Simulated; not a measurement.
# CrPdO2: the cost of one run

Program: an electronic-structure code. Level of theory: DFT PBE, scalar-relativistic, plane waves, PAW. These are calculated values, not measurements.

### 1 The starting structure

The structure is trigonal, space group R-3m (No. 166). The conventional cell has a = 2.944 Å, b = 2.944 Å, c = 18.058 Å, α = 90.00°, β = 90.00°, γ = 120.00°. Cr (site symmetry -3m) has 6 O at 1.97 Å in its first shell of neighbours. Pd (site symmetry -3m) is surrounded by 2 O at 2.01 Å. O (site symmetry 3m) has 3 Cr at 1.97 Å and 1 Pd at 2.01 Å in its first shell of neighbours.

As a file:

```
Cr Pd O
1.0
     1.47206    0.84989    6.01940
    -1.47206    0.84989    6.01940
     0.00000   -1.69978    6.01940
Cr Pd O
1 1 2
Direct
  0.50000 0.50000 0.50000
  0.00000 0.00000 0.00000
  0.88867 0.88867 0.88867
  0.11133 0.11133 0.11133
```

This is candidate A: structure listed in a database for this formula (R-3m, No. 166).

(A quick probe on a coarse mesh, which set the mesh and smearing, is not shown.)

### 3 The relaxation (candidate A)

input.yaml reads:

```yaml
crystal:
  lattice:
    - [1.4720562901, 0.8498920953, 6.0193976397]
    - [-1.4720562901, 0.8498920953, 6.0193976397]
    - [0.0, -1.6997841907, 6.0193976397]
  atoms:
    - { symbol: Cr, position: [0.5, 0.5, 0.5], spin: 2.54 }
    - { symbol: Pd, position: [0.0, 0.0, 0.0] }
    - { symbol: O, position: [0.88867409, 0.88867409, 0.88867409] }
    - { symbol: O, position: [0.11132591, 0.11132591, 0.11132591] }
basis:
  ecutwfc: 420
kpoints:
  mp_grid: { grid: [18, 18, 18] }
hamiltonian:
  xc: pbe
scf:
  occupations: { method: gaussian, width: 0.1 }
output:
  forces: true
  stress: true
  eigenvalues: true
  populations: true
  write_density: true
  write_potential: true
  elf: true
  volumetric_format: npy
magnetization:
  spin_polarized: true
relax:
  adjacent_minimum: "off"
  f_tol: 0.01
  max_steps: 80
  cell: { stress_tol: 0.05 }
```

Run with:

```sh
> dft run input.yaml --threads 1 --pin off --max-ram 2560MiB --backend cpu --events-out ev --progress --plain --runs-dir out
```

**Question.** How long does this run take on 1 thread of Arm Neoverse V2, shared host, and how much memory does it need?

About 10 min, with a peak of 1.2 GiB.
